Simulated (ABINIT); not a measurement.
Here is an ABINIT 10.8.3 (patched build) calculation.

File run.abi:

```
pp_dirpath "./"
pseudos "Ir.GGA_PBE-JTH.xml, O.GGA_PBE-JTH.xml"

acell 3*1.0 Angstrom
rprim
     3.6680300000     0.0000000000     0.0000000000
    -1.8340200000     3.1766100000     0.0000000000
     0.0000000000     0.0000000000     2.5881100000
ntypat 2
znucl 77 8
natom 3
typat 1 2 2
xred
     0.0000000000     0.0000000000     0.0000000000
     0.3333300000     0.6666700000     0.5000000000
     0.6666700000     0.3333300000     0.5000000000

ecut 23.0
pawecutdg 45.0
pawxcdev 0

kptopt 1
ngkpt 8 8 10
nshiftk 1
shiftk 0.0 0.0 0.0

ixc 11

nband 18
occopt 3
tsmear 0.00183747

nstep 100
tolvrs 1.0e-9

iomode 3
prtwf 0
prtden 0
prteig 0
prtebands 0
```

Potentials or basis: JTH PAW PBE v2.0.

Run with:

```bash
$ abinit run.abi > log 2>&1
```

Question: Predict the band gap on the k mesh.

Answer: None (metal or under the smearing width).

Question: What does it give for the pressure?

Answer: -1.1 GPa.

Stress tensor (GPa, compression positive):
```
-0.91  0.00  0.00
 0.00 -0.91  0.00
 0.00  0.00 -1.56
```

Caveat: an odd number of electrons without spin polarisation forces a metal; a magnetic or distorted state may lie lower. The run has no spin-orbit coupling, so splittings on Ir are missing.

The PBE single point behind this (3 atoms in its input) took 48 s on one thread of Arm Neoverse V1. The host was shared with other jobs, which can slow a run.
